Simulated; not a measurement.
input.yaml

```yaml
crystal:
  lattice:
    - [2.6709025641, 0.0, 0.0]
    - [0.0, 2.6709025641, 0.0]
    - [0.0, 0.0, 2.6709025641]
  atoms:
    - { symbol: Li, position: [0.0, 0.0, 0.0] }
hamiltonian:
  xc: lda
  pseudopotentials:
    kind: paw
    paw:
      Li: "pseudopotentials/Li.paw"
basis:
  ecutwfc: 420
  fft_grid_basis: typed
kpoints:
  mp_grid: { grid: [19, 19, 19], shift: [0, 0, 0] }
magnetization:
  spin_polarized: false
scf:
  occupations: { method: fermi_dirac, width: 0.1 }
output:
  write_density: true
  write_potential: true
  elf: true
  volumetric_format: npy
```

Terminal output

```
Warning: the record states the generating functional pbe (its physics header spells it `PBE`), which answers neither for hamiltonian.xc's functional nor for the lda family's — results may be inconsistent (PPs are generated against a specific XC)
Engine: dft, aarch64-unknown-linux-gnu
Pseudopotentials: kind: paw
Pseudopotential: Li, paw, valence charge 3, recommended cutoff 420 eV (normal) 
Functional definition: SPW92
  exchange = slater_x
  correlation = pw_c
Crystal: 1 atoms, lattice volume = 19.053 Å³
Basis set: ecut = 420 eV, 365 PW (Γ)
Bands: 6, of which v1, the nominal top of the filled ones, is band 2 counted from 1 (1 counted from 0)
Symmetry: 48 space group operations
Space group: Pm-3m (ITA 221), of the structure as read, at distance tolerance 2.7e-5 Å
k-points: 220 of 6859
Non-local potential: Li, projectors of the file, l = 0: 3, l = 1: 2, l = 2: 1
PAW form: soft (Blöchl's): semilocal exchange-correlation on the pseudo side does not see the compensation charge
PAW one-centre angular grid: Li, 110 points (default); XC on 64 Gauss nodes
Initial density: superposition of atomic densities (neutral atoms: chi_scale 0, normalization atom), corrected by the library's trained network
Initial wavefunctions: pseudopotential atomic-orbital guess
Functional: x = slater, c = lda
SCF iter   1: F=—  HF=-201.535477 eV  |F-HF|=—  |Δ(HF+E_count)|=         —  Δρ=4.85e-3  dr2=1.21e-3  ethr=1.77e-3  ⟨swp⟩=3.3  Hψ=10067  notcnv=0
SCF iter   2: F=—  HF=-201.531325 eV  |F-HF|=—  |Δ(HF+E_count)|=   4.15e-3  Δρ=1.89e-3  dr2=1.75e-4  ethr=4.02e-5  ⟨swp⟩=2.1  Hψ=3568  notcnv=0  defer=1
SCF iter   3: F=—  HF=-201.530638 eV  |F-HF|=—  |Δ(HF+E_count)|=   6.88e-4  Δρ=7.16e-5  dr2=1.05e-6  ethr=5.82e-6  ⟨swp⟩=2.0  Hψ=1641  notcnv=0  defer=1
SCF iter   4: F=—  HF=-201.530638 eV  |F-HF|=—  |Δ(HF+E_count)|=   1.64e-8  Δρ=4.82e-6  dr2=3.54e-9  ethr=3.49e-8  ⟨swp⟩=1.0  Hψ=1294  notcnv=0  defer=1
iter 5 did not close the SCF: its close was put off for the readings that it lacked (scf_convergence_deferred on its scf_iter line)
SCF iter   5: F=-201.530638 eV  HF=-201.530638 eV  |F-HF|=9.35e-12  |Δ(HF+E_count)|=   3.24e-9  Δρ=2.38e-7  dr2=5.56e-12  ethr=1.18e-10  ⟨swp⟩=1.7  Hψ=1439  notcnv=0  defer=1
SCF iter   6: F=-201.530638 eV  HF=-201.530638 eV  |F-HF|=2.84e-14  |Δ(HF+E_count)|=  1.03e-11  Δρ=5.96e-9  dr2=2.85e-15  ethr=1.00e-12  ⟨swp⟩=1.3  Hψ=3578  notcnv=0
SCF 1 converged in 6 iterations: F = -201.530638 eV  dr2 = 2.85e-15
SCF converged after 6 iterations
Free energy (F): -201.530638 eV
Harris-Foulkes:  -201.530638 eV  (|F-HF|=2.84e-14)
Internal energy: -201.518188 eV  (E = F + TS)
E sigma→0 (E₀):  -201.524413 eV
Entropy (-TS):   -0.012449 eV (-12.449 meV/atom)
Fermi energy:    1.068066 eV
--- Per-component energies (eV) ---
  E_band       = -89.618000
  E_kinetic    = 21.386849
  E_local      = -131.531618  (includes V_loc(G=0)·N_el)
  E_nonlocal   = -33.061150
  E_hartree    = 38.947485
  E_xc         = -9.946442
  E_vxc        = -12.961539  (∫ρ·V_xc dr)
  E_paw        = -18.478038  (= ΣΔE_a)
  E_vpaw       = -11.345526  (= ΣTr[D̂ρ^β])
  E_aug_tail   = 0.000015  (compensation charges beyond the density's cutoff)
  E_ewald      = -68.835289
  E_smearing   = -0.012449  (= −TS)
  E_closure    = 0.000000  (closes the sum)
  Σ components = -201.530638   (vs F -201.530638, Δ=0.00e0)
--- Band table (eV; the first three rows and the last of 220) ---
  k-point 0: bands = ["-44.7019", "-2.4434", "13.4207", "13.4207", "13.4207", "16.0460"]
  k-point 1: bands = ["-44.7011", "-2.4020", "12.5600", "13.4714", "13.4714", "16.1030"]
  k-point 2: bands = ["-44.6987", "-2.2780", "11.1078", "13.6224", "13.6224", "16.2739"]
  k-point 219: bands = ["-44.6188", "7.6336", "7.8743", "7.8743", "11.4805", "11.7940"]
```

Timing: the run behind this took 0.88 s of wall time on 2 threads (processor not recorded). The program was a development build.
